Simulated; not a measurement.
Theory: DFT PBE, scalar-relativistic, plane waves, PAW. All cells share a 420 eV cutoff and Γ-centred k meshes spaced about 0.3 Å⁻¹ or finer (0.25 for metals, 2π included). No spin polarisation.

A search over trial structures of Cs₃InO₂ gave this relaxed cell.

```yaml
crystal:
  lattice:
    - [3.74782, 0.00000, 0.00000]
    - [0.00000, 5.32900, 5.53031]
    - [0.00000, -5.32900, 5.53031]
  atoms:
    - { symbol: Cs, position: [0.50000, 0.80789, 0.80789] }
    - { symbol: Cs, position: [0.00000, 0.31014, 0.64432] }
    - { symbol: Cs, position: [0.00000, 0.64432, 0.31014] }
    - { symbol: In, position: [0.50000, 0.14332, 0.14332] }
    - { symbol: O, position: [0.00000, 0.02921, 0.02921] }
    - { symbol: O, position: [0.50000, 0.56512, 0.56512] }
```

Wave vectors count in units of this cell's reciprocal vectors.

Question: Is it a true minimum?

Answer: No. The phonons on a 2×1×1 q mesh of the computed 6-atom cell go imaginary, to 26i cm⁻¹ at q = (-0.50, 0.00, 0.00). With atoms moved at random and symmetry off, it falls by 73 meV/atom into Pm (No. 6). Conventional cell: a = 7.321 Å, b = 6.960 Å, c = 8.313 Å, β = 90.2°. Around Cs on its first site lie 2 O at 2.79 Å, 2 O at 3.67 Å, 2 Cs at 3.78–3.83 Å, 1 In at 3.96 Å, 4 Cs at 4.15–4.16 Å, 1 In at 4.46 Å and 4 Cs at 4.48–4.59 Å; Cs on its second site is surrounded by 2 O at 2.96 Å, 2 O at 3.21 Å, 8 Cs at 3.83–4.54 Å, 1 In at 3.87 Å and 3 In at 4.34–4.38 Å; In on its first site is surrounded by 2 O at 2.17 Å, 2 In at 3.84 Å and 6 Cs at 3.88–4.41 Å; O on its first site is surrounded by 2 In at 2.17 Å and 2 Cs at 3.21–3.23 Å; 6 more sites not described.

```cif
data_structure
_symmetry_space_group_name_H-M 'Pm'
_symmetry_Int_Tables_number 6
_cell_length_a 7.3211
_cell_length_b 6.9598
_cell_length_c 8.3131
_cell_angle_alpha 90.000
_cell_angle_beta 90.224
_cell_angle_gamma 90.000
_cell_volume 423.58
loop_
_atom_site_label
_atom_site_type_symbol
_atom_site_symmetry_multiplicity
_atom_site_Wyckoff_symbol
_atom_site_fract_x
_atom_site_fract_y
_atom_site_fract_z
_atom_site_occupancy
Cs1 Cs 1 b 0.12031 0.50000 0.38209 1
Cs2 Cs 1 a 0.26605 0.00000 0.14319 1
Cs3 Cs 1 b 0.56891 0.50000 0.14552 1
Cs4 Cs 1 a 0.71190 0.00000 0.38676 1
Cs5 Cs 1 b 0.55790 0.50000 0.62475 1
Cs6 Cs 1 a 0.27193 0.00000 0.62204 1
In1 In 1 b 0.02721 0.50000 0.91206 1
In2 In 1 a 0.80447 0.00000 0.91548 1
O1 O 2 c 0.91846 0.74978 0.03568 1
O2 O 2 c 0.41695 0.24998 0.39846 1
```

Wall times, where recorded: PBE cell relaxation (2 runs, 6 to 12 atoms), 68 s to 3.1 min each on 1 to 4 threads; PBE phonon run, 11 min on 3 threads. They ran on AMD EPYC 7R43 (Zen 3). Launch command of the longest: `dft run input.yaml --threads 3 --pin off --max-ram 7680MiB --backend cpu --events-out ev --progress --plain --runs-dir out`. The times give a sense of scale, and aren't a controlled comparison. The hosts were shared with other jobs. The program was a development build.
